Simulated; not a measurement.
# CuO (P4_2/mmc): further runs

One crystal, CuO, is run at these levels: PBE+U; tasks: band structure.

All numbers are computed with an electronic-structure code; they aren't measurements. Logs are shortened: lines on timing, memory, paths and dates and some standing lists are left out, and cuts for length are marked.

## 1. The crystal as given

The structure is tetragonal, space group P4_2/mmc (No. 131). Conventional cell: a = 3.422 Å, b = 3.422 Å, c = 4.260 Å, α = 90.00°, β = 90.00°, γ = 90.00°. Cu (site symmetry mmm) is surrounded by 4 O at 2.02 Å. Around O (site symmetry -4m2) lie 4 Cu at 2.02 Å and 2 O at 2.13 Å.

Measurements of this composition are mostly on another form, of space group No. 15.

## 2. Band structure, PBE+U

input.yaml

```yaml
crystal:
  lattice:
    - [3.42205097, 0.0, 0.0]
    - [0.0, 3.42205097, 0.0]
    - [0.0, 0.0, 4.26046148]
  atoms:
    - { symbol: Cu, position: [0.0, 0.5, 0.0] }
    - { symbol: Cu, position: [0.5, 0.0, 0.5] }
    - { symbol: O, position: [0.0, 0.0, 0.25] }
    - { symbol: O, position: [0.0, 0.0, 0.75] }
hamiltonian:
  xc: pbe
  pseudopotentials: { kind: paw }
  hubbard: { sites: [{ species: Cu, l: d, u_eff: 6.0 }] }
kpoints:
  mp_grid: { grid: [8, 8, 6] }
  band_path:
    path:
      - [[0.0, 0.0, 0.0], [0.0, 0.5, 0.0], [0.5, 0.5, 0.0], [0.0, 0.0, 0.0], [0.0, 0.0, 0.5], [0.0, 0.5, 0.5], [0.5, 0.5, 0.5], [0.0, 0.0, 0.5]]
      - [[0.0, 0.5, 0.0], [0.0, 0.5, 0.5]]
      - [[0.5, 0.5, 0.0], [0.5, 0.5, 0.5]]
    npoints: 14
scf:
  occupations: { method: fermi_dirac, width: 0.05 }
  n_extra_bands: 10
output:
  forces: true
  stress: true
  eigenvalues: true
  fatbands: false
```

Potentials or basis: built-in PAW.

Run with:

```sh
$ dft run input.yaml --threads 2 --pin off --max-ram 5632MiB --backend cpu --events-out ev --progress --plain --runs-dir out
```

What it wrote:

```text
Warning: RAYON_NUM_THREADS=2 ignored (pool sized by the plan → 2); use --threads N
Cu: projections on atomic orbitals take those of the free atom [Ne] 3s2 3p6 3d10 4s1, of charge +0.00 (hamiltonian.pseudopotentials.projection_atoms); the dataset's partial waves leave at most 2.0e-6 of an orbital's norm unspanned inside its sphere
O: projections on atomic orbitals take those of the free atom [He] 2s2 2p4, of charge +0.00 (hamiltonian.pseudopotentials.projection_atoms); the dataset's partial waves leave at most 1.9e-8 of an orbital's norm unspanned inside its sphere
scf.n_extra_bands = 10 over 25 filled bands (N_el = 50.0): the run solves 35 bands
Engine: dft, x86_64-unknown-linux-gnu
Pseudopotentials: kind: paw
Pseudopotential: Cu, paw, valence charge 19, recommended cutoff 420 eV (normal), Cu.paw
Pseudopotential: O, paw, valence charge 6, recommended cutoff 420 eV (normal), O.paw
Functional definition: PBE
  parameter kappa = 0.804
  parameter beta = 0.06672455060314922
  exchange = pbe_x(kappa = kappa, mu = beta*pi^2/3)
  correlation = pbe_c(beta = beta)
Crystal: 4 atoms, lattice volume = 49.892 Å³
Basis set: ecut = 420 eV, 979 PW (Γ), exchange–correlation on 48×48×60 points (8 copies of the dense FFT grid, shifted against one another)
Bands: 35, of which v1, the nominal top of the filled ones, is band 25 counted from 1 (24 counted from 0)
Symmetry: 16 space group operations
Space group: P42/mmc (ITA 131), of the structure as read, at distance tolerance 3.7e-5 Å
k-points: 60 of 384
Non-local potential: Cu, projectors of the file, l = 0: 3, l = 1: 2, l = 2: 3, l = 3: 1
Non-local potential: O, projectors of the file, l = 0: 2, l = 1: 2, l = 2: 1
PAW form: soft (Blöchl's): semilocal exchange-correlation on the pseudo side does not see the compensation charge
PAW one-centre angular grid: Cu, 590 points (default); XC on 64 Gauss nodes
PAW one-centre angular grid: O, 110 points (default); XC on 64 Gauss nodes
Initial density: superposition of atomic densities (chi_scale 0.1, normalization cell, long waves of neutral atoms under a Hubbard term (reshape's long-wave potential 0.01 eV rms, cloud 1.98 Å wide))
Initial wavefunctions: pseudopotential atomic-orbital guess
Functional: x = pbe(κ = 0.804, μ = 0.2195149727645171), c = pbe(β = 0.06672455060314922)
SCF iter   1: F=—  HF=-14379.832408 eV  |F-HF|=—  |Δ(HF+E_count)|=         —  Δρ=1.28e-1  dr2=6.38e0  ethr=3.10e-3  ⟨swp⟩=4.8  Hψ=7656  notcnv=0  defer=8
preconditioner: auto → LDOS  [metal: Δε(μ)=0.054 eV  Ē_g=15.878 eV  σ=0.050 eV  W_gap=0.26  n_scr=18 (ndim 8)  ℏωp=30.7 eV  f_vac=0.072  D(μ)=2.32/eV (n_scr^D=18)  β→1.0]
SCF iter   2: F=—  HF=-14386.137314 eV  |F-HF|=—  |Δ(HF+E_count)|=    6.30e0  Δρ=3.76e-1  dr2=4.24e1  ethr=3.10e-3  ⟨swp⟩=3.2  Hψ=5275  notcnv=0  defer=218  recentre
SCF iter   3: F=—  HF=-14378.987218 eV  |F-HF|=—  |Δ(HF+E_count)|=    7.15e0  Δρ=6.24e-2  dr2=1.53e0  ethr=3.10e-3  ⟨swp⟩=3.2  Hψ=5287  notcnv=0  defer=186
SCF iter   4: F=—  HF=-14378.848118 eV  |F-HF|=—  |Δ(HF+E_count)|=   1.39e-1  Δρ=2.50e-2  dr2=1.77e-1  ethr=3.07e-3  ⟨swp⟩=2.0  Hψ=2945  notcnv=0  defer=208
SCF iter   5: F=—  HF=-14378.849686 eV  |F-HF|=—  |Δ(HF+E_count)|=   1.57e-3  Δρ=6.30e-3  dr2=9.84e-3  ethr=3.54e-4  ⟨swp⟩=2.0  Hψ=2960  notcnv=0  defer=199
SCF iter   6: F=—  HF=-14378.848770 eV  |F-HF|=—  |Δ(HF+E_count)|=   9.16e-4  Δρ=3.95e-3  dr2=3.14e-3  ethr=1.97e-5  ⟨swp⟩=2.0  Hψ=3100  notcnv=0  defer=199
SCF iter   7: F=—  HF=-14378.849600 eV  |F-HF|=—  |Δ(HF+E_count)|=   8.30e-4  Δρ=1.08e-3  dr2=2.00e-4  ethr=6.28e-6  ⟨swp⟩=2.1  Hψ=2931  notcnv=0  defer=199
SCF iter   8: F=—  HF=-14378.849679 eV  |F-HF|=—  |Δ(HF+E_count)|=   7.93e-5  Δρ=3.92e-4  dr2=3.07e-5  ethr=4.01e-7  ⟨swp⟩=2.4  Hψ=2775  notcnv=0  defer=199
SCF iter   9: F=—  HF=-14378.849698 eV  |F-HF|=—  |Δ(HF+E_count)|=   1.86e-5  Δρ=2.59e-4  dr2=2.33e-5  ethr=6.15e-8  ⟨swp⟩=2.1  Hψ=2827  notcnv=0  defer=199
SCF iter  10: F=—  HF=-14378.849696 eV  |F-HF|=—  |Δ(HF+E_count)|=   1.60e-6  Δρ=8.16e-5  dr2=2.24e-6  ethr=4.66e-8  ⟨swp⟩=1.0  Hψ=1901  notcnv=0  defer=199
SCF iter  11: F=-14378.849696 eV  HF=-14378.849696 eV  |F-HF|=8.82e-9  |Δ(HF+E_count)|=   1.99e-7  Δρ=8.02e-6  dr2=6.08e-9  ethr=2.00e-10  ⟨swp⟩=8.0  Hψ=9931  notcnv=0
SCF 1 converged in 11 iterations: F = -14378.849696 eV  dr2 = 6.08e-9
NSCF: frozen V_eff on 129 k-points
SCF converged after 11 iterations
Free energy (F): -14378.849696 eV
Harris-Foulkes:  -14378.849696 eV  (|F-HF|=8.82e-9)
Internal energy: -14378.828763 eV  (E = F + TS)
E sigma→0 (E₀):  -14378.839230 eV
Entropy (-TS):   -0.020933 eV (-5.233 meV/atom)
Fermi energy:    8.623384 eV
--- Per-component energies (eV) ---
  E_band       = -1023.723329
  E_kinetic    = 942.170346
  E_local      = -10734.764370  (includes V_loc(G=0)·N_el)
  E_nonlocal   = 898.438757
  E_hartree    = 4669.872309
  E_xc         = -320.521960
  E_vxc        = -411.158999  (∫ρ·V_xc dr)
  E_hubbard    = 1.889283  (on-site DFT+U / exact-exchange correction)
  E_vhub       = -54.114263  (the Hubbard potential's part of the band-sum identity)
  E_paw        = -3657.149446  (= ΣΔE_a)
  E_vpaw       = -1004.049061  (= ΣTr[D̂ρ^β])
  E_aug_tail   = 0.005353  (compensation charges beyond the density's cutoff)
  E_ewald      = -6178.769034
  E_smearing   = -0.020933  (= −TS)
  E_closure    = -0.000000  (closes the sum)
  Σ components = -14378.849696   (vs F -14378.849696, Δ=0.00e0)
--- Forces (eV/Å), atoms counted from 1 ---
  atom   1  Cu     0.00000000    -0.00000000     0.00000000
  atom   2  Cu    -0.00000000     0.00000000     0.00000000
  atom   3  O      0.00000000     0.00000000    -0.00000000
  atom   4  O      0.00000000     0.00000000    -0.00000000
  max |Σ_I F_I| component: 3.47e-18 eV/Å
--- Stress (GPa, compression-positive) ---
       -8.183211       0.000000       0.000000
        0.000000      -8.183211       0.000000
        0.000000       0.000000      18.562500
  P = ⅓ Tr σ = 0.7320 GPa (7.320 kbar)
--- Band table (eV; the first three rows and the last of 60) ---
  k-point 0: bands = ["-102.2820", "-102.2818", "-59.7366", "-59.7314", "-59.7300", "-59.7300", "-59.6030", "-59.6030", "-11.1309", "-8.2762", "0.6112", "2.9724", "2.9724", "4.1140", "4.2457", "4.3808", "4.3808", "4.5405", "4.6927", "4.8858", "4.8919", "4.8919", "6.6163", "9.2939", "9.2939", "9.3957", "9.4642", "15.4472", "16.5714", "19.0018", "20.5162", "20.5162", "22.5802", "22.7685", "22.7685"]
  k-point 1: bands = ["-102.2820", "-102.2818", "-59.7363", "-59.7318", "-59.7300", "-59.7300", "-59.6030", "-59.6030", "-10.9901", "-8.5556", "1.0751", "2.9372", "2.9372", "4.1764", "4.1875", "4.1875", "4.2750", "4.5635", "4.6397", "4.8625", "5.2267", "5.2267", "6.5894", "8.4805", "9.1273", "9.1273", "10.0820", "14.0341", "17.5243", "20.0764", "20.6389", "20.6389", "21.7882", "22.7927", "22.7927"]
  k-point 2: bands = ["-102.2820", "-102.2819", "-59.7354", "-59.7328", "-59.7300", "-59.7300", "-59.6030", "-59.6030", "-10.5824", "-9.2152", "2.2268", "2.8674", "2.8674", "4.0059", "4.0059", "4.2440", "4.3452", "4.4347", "4.6264", "4.7991", "5.7331", "5.7331", "6.5428", "7.3671", "8.7561", "8.7561", "10.6397", "12.4864", "18.2632", "20.3822", "20.9295", "20.9295", "22.7243", "22.7523", "22.7523"]
  k-point 59: bands = ["-102.2818", "-102.2818", "-59.7340", "-59.7340", "-59.7320", "-59.7320", "-59.6043", "-59.6043", "-9.6800", "-9.6800", "2.8017", "2.8017", "3.0057", "3.0057", "4.2878", "4.2878", "4.4785", "4.4785", "4.6518", "4.6518", "5.9229", "5.9229", "6.3934", "6.3934", "7.2959", "7.2959", "12.9683", "12.9683", "17.5899", "17.5899", "18.3576", "18.3576", "25.1385", "25.1385", "27.9525"]
Occupation matrices written to <dir>
```

Wall time 11 s (2 threads of Intel Xeon Platinum 8259CL at 2.50GHz (Skylake/Cascade Lake), shared host); peak memory 0.49 GiB.

Results:

```yaml
Free_energy: -14378.8497 eV
Pressure: 0.7 GPa
Band_gap_on_the_k_mesh: none (metal or under the smearing width)
```

Levels at the corners of the path, in eV from the Fermi level:
| point | band 22 | band 23 | band 24 | band 25 | band 26 | band 27 | band 28 | band 29 |
| --- | --- | --- | --- | --- | --- | --- | --- | --- |
| Γ | -3.73 | -2.01 | 0.67 | 0.67 | 0.77 | 0.84 | 6.82 | 7.95 |
| X | -2.61 | -2.51 | -2.31 | 0.57 | 1.20 | 4.37 | 4.78 | 7.26 |
| M | -3.03 | -2.36 | -2.32 | -2.32 | 1.53 | 1.55 | 8.51 | 8.51 |
| Γ | -3.73 | -2.01 | 0.67 | 0.67 | 0.77 | 0.84 | 6.82 | 7.95 |
| Z | -2.64 | -1.96 | -1.96 | -0.08 | -0.08 | 2.75 | 2.75 | 10.53 |
| R | -2.90 | -2.78 | -2.69 | -0.91 | 0.36 | 4.53 | 5.76 | 6.62 |
| A | -2.70 | -2.23 | -2.23 | -1.33 | -1.33 | 4.34 | 4.34 | 8.97 |
| Z | -2.64 | -1.96 | -1.96 | -0.08 | -0.08 | 2.75 | 2.75 | 10.53 |
| X | -2.61 | -2.51 | -2.31 | 0.57 | 1.20 | 4.37 | 4.78 | 7.26 |
| R | -2.90 | -2.78 | -2.69 | -0.91 | 0.36 | 4.53 | 5.76 | 6.62 |
| M | -3.03 | -2.36 | -2.32 | -2.32 | 1.53 | 1.55 | 8.51 | 8.51 |
| A | -2.70 | -2.23 | -2.23 | -1.33 | -1.33 | 4.34 | 4.34 | 8.97 |

Eigenvalues of the final occupation matrices:
| site | spin | trace | eigenvalues |
| --- | --- | --- | --- |
| site 1 | 1 | 4.82 | 0.87 0.96 0.99 1.00 1.00 |
| site 2 | 1 | 4.82 | 0.87 0.96 0.99 1.00 1.00 |

Caveat: the pressure holds a Pulay correction of +0.6 GPa for the finite cutoff; the run has no spin polarisation; U without spin polarisation on a metal has little footing.

## 3. Band structure, PBE+U

Edit input.yaml of step 2 so:

```diff
@@ -13,3 +13,3 @@
   pseudopotentials: { kind: paw }
-  hubbard: { sites: [{ species: Cu, l: d, u_eff: 6.0 }] }
+  hubbard: { sites: [{ species: Cu, l: d, u_eff: 8.0 }] }
 kpoints:
```

Potentials or basis: built-in PAW.

Run with:

```sh
$ dft run input.yaml --threads 2 --pin off --max-ram 5632MiB --backend cpu --events-out ev --progress --plain --runs-dir out
```

What it wrote:

```text
Warning: RAYON_NUM_THREADS=2 ignored (pool sized by the plan → 2); use --threads N
Cu: projections on atomic orbitals take those of the free atom [Ne] 3s2 3p6 3d10 4s1, of charge +0.00 (hamiltonian.pseudopotentials.projection_atoms); the dataset's partial waves leave at most 2.0e-6 of an orbital's norm unspanned inside its sphere
O: projections on atomic orbitals take those of the free atom [He] 2s2 2p4, of charge +0.00 (hamiltonian.pseudopotentials.projection_atoms); the dataset's partial waves leave at most 1.9e-8 of an orbital's norm unspanned inside its sphere
scf.n_extra_bands = 10 over 25 filled bands (N_el = 50.0): the run solves 35 bands
[... 9 set-up lines as earlier in the session ...]
Crystal: 4 atoms, lattice volume = 49.892 Å³
Basis set: ecut = 420 eV, 979 PW (Γ), exchange–correlation on 48×48×60 points (8 copies of the dense FFT grid, shifted against one another)
Bands: 35, of which v1, the nominal top of the filled ones, is band 25 counted from 1 (24 counted from 0)
[... 2 set-up lines as earlier in the session ...]
k-points: 60 of 384
[... 8 set-up lines as earlier in the session ...]
SCF iter   1: F=—  HF=-14379.575569 eV  |F-HF|=—  |Δ(HF+E_count)|=         —  Δρ=1.36e-1  dr2=7.13e0  ethr=3.10e-3  ⟨swp⟩=4.8  Hψ=7654  notcnv=0  defer=7
preconditioner: auto → LDOS  [metal: Δε(μ)=0.039 eV  Ē_g=16.450 eV  σ=0.050 eV  W_gap=0.19  n_scr=18 (ndim 8)  ℏωp=30.7 eV  f_vac=0.072  D(μ)=1.98/eV (n_scr^D=18)  β→1.0]
SCF iter   2: F=—  HF=-14387.000182 eV  |F-HF|=—  |Δ(HF+E_count)|=    7.42e0  Δρ=4.03e-1  dr2=4.95e1  ethr=3.10e-3  ⟨swp⟩=3.6  Hψ=5290  notcnv=0  defer=219  recentre
SCF iter   3: F=—  HF=-14378.469318 eV  |F-HF|=—  |Δ(HF+E_count)|=    8.53e0  Δρ=6.58e-2  dr2=1.70e0  ethr=3.10e-3  ⟨swp⟩=3.1  Hψ=5478  notcnv=0  defer=189
SCF iter   4: F=—  HF=-14378.246509 eV  |F-HF|=—  |Δ(HF+E_count)|=   2.23e-1  Δρ=2.29e-2  dr2=1.38e-1  ethr=3.10e-3  ⟨swp⟩=2.0  Hψ=3003  notcnv=0  defer=208
SCF iter   5: F=—  HF=-14378.259248 eV  |F-HF|=—  |Δ(HF+E_count)|=   1.27e-2  Δρ=8.15e-3  dr2=1.71e-2  ethr=2.76e-4  ⟨swp⟩=2.1  Hψ=2967  notcnv=0  defer=199
SCF iter   6: F=—  HF=-14378.256463 eV  |F-HF|=—  |Δ(HF+E_count)|=   2.79e-3  Δρ=4.21e-3  dr2=3.77e-3  ethr=3.42e-5  ⟨swp⟩=2.0  Hψ=3169  notcnv=0  defer=199
SCF iter   7: F=—  HF=-14378.257441 eV  |F-HF|=—  |Δ(HF+E_count)|=   9.78e-4  Δρ=1.36e-3  dr2=3.52e-4  ethr=7.54e-6  ⟨swp⟩=2.5  Hψ=2891  notcnv=0  defer=199
SCF iter   8: F=—  HF=-14378.257522 eV  |F-HF|=—  |Δ(HF+E_count)|=   8.11e-5  Δρ=5.40e-4  dr2=6.53e-5  ethr=7.03e-7  ⟨swp⟩=2.1  Hψ=2737  notcnv=0  defer=199
SCF iter   9: F=—  HF=-14378.257551 eV  |F-HF|=—  |Δ(HF+E_count)|=   2.91e-5  Δρ=3.40e-4  dr2=3.69e-5  ethr=1.31e-7  ⟨swp⟩=2.0  Hψ=2713  notcnv=0  defer=199
SCF iter  10: F=—  HF=-14378.257548 eV  |F-HF|=—  |Δ(HF+E_count)|=   2.81e-6  Δρ=1.22e-4  dr2=4.73e-6  ethr=7.38e-8  ⟨swp⟩=1.0  Hψ=1901  notcnv=0  defer=199
SCF iter  11: F=-14378.257548 eV  HF=-14378.257548 eV  |F-HF|=2.13e-8  |Δ(HF+E_count)|=   5.53e-7  Δρ=1.94e-5  dr2=4.20e-8  ethr=2.00e-10  ⟨swp⟩=8.1  Hψ=10306  notcnv=0
SCF 1 converged in 11 iterations: F = -14378.257548 eV  dr2 = 4.20e-8
NSCF: frozen V_eff on 129 k-points
SCF converged after 11 iterations
Free energy (F): -14378.257548 eV
Harris-Foulkes:  -14378.257548 eV  (|F-HF|=2.13e-8)
Internal energy: -14378.234667 eV  (E = F + TS)
E sigma→0 (E₀):  -14378.246107 eV
Entropy (-TS):   -0.022880 eV (-5.720 meV/atom)
Fermi energy:    8.382446 eV
--- Per-component energies (eV) ---
  E_band       = -1034.105241
  E_kinetic    = 943.090460
  E_local      = -10748.486271  (includes V_loc(G=0)·N_el)
  E_nonlocal   = 903.533727
  E_hartree    = 4681.871160
  E_xc         = -320.224321
  E_vxc        = -410.763808  (∫ρ·V_xc dr)
  E_hubbard    = 2.218531  (on-site DFT+U / exact-exchange correction)
  E_vhub       = -73.125641  (the Hubbard potential's part of the band-sum identity)
  E_paw        = -3661.474269  (= ΣΔE_a)
  E_vpaw       = -1012.104020  (= ΣTr[D̂ρ^β])
  E_aug_tail   = 0.005350  (compensation charges beyond the density's cutoff)
  E_ewald      = -6178.769034
  E_smearing   = -0.022880  (= −TS)
  E_closure    = -0.000000  (closes the sum)
  Σ components = -14378.257548   (vs F -14378.257548, Δ=0.00e0)
--- Forces (eV/Å), atoms counted from 1 ---
  atom   1  Cu     0.00000000    -0.00000000     0.00000000
  atom   2  Cu     0.00000000    -0.00000000     0.00000000
  atom   3  O      0.00000000     0.00000000     0.00000000
  atom   4  O      0.00000000     0.00000000     0.00000000
  max |Σ_I F_I| component: 6.47e-29 eV/Å
--- Stress (GPa, compression-positive) ---
       -5.458679       0.000000       0.000000
        0.000000      -5.458679       0.000000
        0.000000       0.000000      17.537262
  P = ⅓ Tr σ = 2.2066 GPa (22.066 kbar)
--- Band table (eV; the first three rows and the last of 60) ---
  k-point 0: bands = ["-101.9777", "-101.9775", "-59.4359", "-59.4306", "-59.4073", "-59.4073", "-59.3406", "-59.3406", "-11.2592", "-8.3741", "0.2731", "2.4946", "2.4946", "3.4774", "3.5280", "3.7832", "3.9441", "4.1381", "4.1713", "4.1713", "4.3119", "4.3119", "6.1677", "9.0487", "9.0487", "9.2723", "9.3968", "15.4678", "16.6113", "19.0334", "20.5313", "20.5313", "22.6245", "22.7842", "22.7842"]
  k-point 1: bands = ["-101.9777", "-101.9775", "-59.4355", "-59.4310", "-59.4073", "-59.4073", "-59.3406", "-59.3406", "-11.1170", "-8.6577", "0.7248", "2.4811", "2.4811", "3.5101", "3.5776", "3.7602", "3.7602", "3.8068", "3.8963", "4.1142", "4.8489", "4.8489", "6.1597", "8.3854", "8.8778", "8.8778", "9.9954", "14.0464", "17.5729", "20.1002", "20.6543", "20.6543", "21.8295", "22.8063", "22.8063"]
  k-point 2: bands = ["-101.9776", "-101.9776", "-59.4346", "-59.4320", "-59.4073", "-59.4073", "-59.3407", "-59.3407", "-10.7054", "-9.3253", "1.8226", "2.4521", "2.4521", "3.4694", "3.4694", "3.5939", "3.6307", "3.7072", "3.8714", "4.0489", "5.4403", "5.4403", "6.1793", "7.2534", "8.4928", "8.4928", "10.5721", "12.4780", "18.3111", "20.4227", "20.9462", "20.9462", "22.7466", "22.7615", "22.7615"]
  k-point 59: bands = ["-101.9774", "-101.9774", "-59.4333", "-59.4333", "-59.4094", "-59.4094", "-59.3420", "-59.3420", "-9.8132", "-9.8132", "2.3059", "2.3059", "2.6804", "2.6804", "3.5120", "3.5120", "3.9198", "3.9198", "4.1120", "4.1120", "5.4770", "5.4770", "6.0665", "6.0665", "6.9936", "6.9936", "13.0138", "13.0138", "17.5925", "17.5925", "18.3469", "18.3469", "25.1361", "25.1361", "27.9874"]
Occupation matrices written to <dir>
```

Run time: 10 s. Hardware: 2 threads of Intel Xeon Platinum 8259CL at 2.50GHz (Skylake/Cascade Lake), shared host; peak memory 0.5 GiB.

Results:

```yaml
Free_energy: -14378.2575 eV
Pressure: 2.2 GPa
Band_gap_on_the_k_mesh: none (metal or under the smearing width)
```

Stress tensor (GPa, compression positive):
```
-5.46  0.00  0.00
 0.00 -5.46  0.00
 0.00  0.00 17.54
```

Levels at the corners of the path, in eV from the Fermi level:
| point | band 23 | band 24 | band 25 | band 26 | band 27 | band 28 |
| --- | --- | --- | --- | --- | --- | --- |
| Γ | -2.21 | 0.67 | 0.67 | 0.89 | 1.01 | 7.09 |
| X | -2.61 | -2.29 | 0.57 | 1.29 | 4.58 | 5.04 |
| M | -2.65 | -2.53 | -2.53 | 1.61 | 1.82 | 8.74 |
| Γ | -2.21 | 0.67 | 0.67 | 0.89 | 1.01 | 7.09 |
| Z | -1.95 | -1.95 | -0.12 | -0.12 | 2.95 | 2.95 |
| R | -3.00 | -2.76 | -0.95 | 0.34 | 4.76 | 5.99 |
| A | -2.32 | -2.32 | -1.39 | -1.39 | 4.63 | 4.63 |
| Z | -1.95 | -1.95 | -0.12 | -0.12 | 2.95 | 2.95 |
| X | -2.61 | -2.29 | 0.57 | 1.29 | 4.58 | 5.04 |
| R | -3.00 | -2.76 | -0.95 | 0.34 | 4.76 | 5.99 |
| M | -2.65 | -2.53 | -2.53 | 1.61 | 1.82 | 8.74 |
| A | -2.32 | -2.32 | -1.39 | -1.39 | 4.63 | 4.63 |

Eigenvalues of the final occupation matrices:
```tsv
site	spin	trace	eigenvalues
site 1	1	4.85	0.89 0.97 1.00 1.00 1.00
site 2	1	4.85	0.89 0.97 1.00 1.00 1.00
```

Caveat: the pressure holds a Pulay correction of +0.6 GPa for the finite cutoff; the run has no spin polarisation; U without spin polarisation on a metal has little footing.
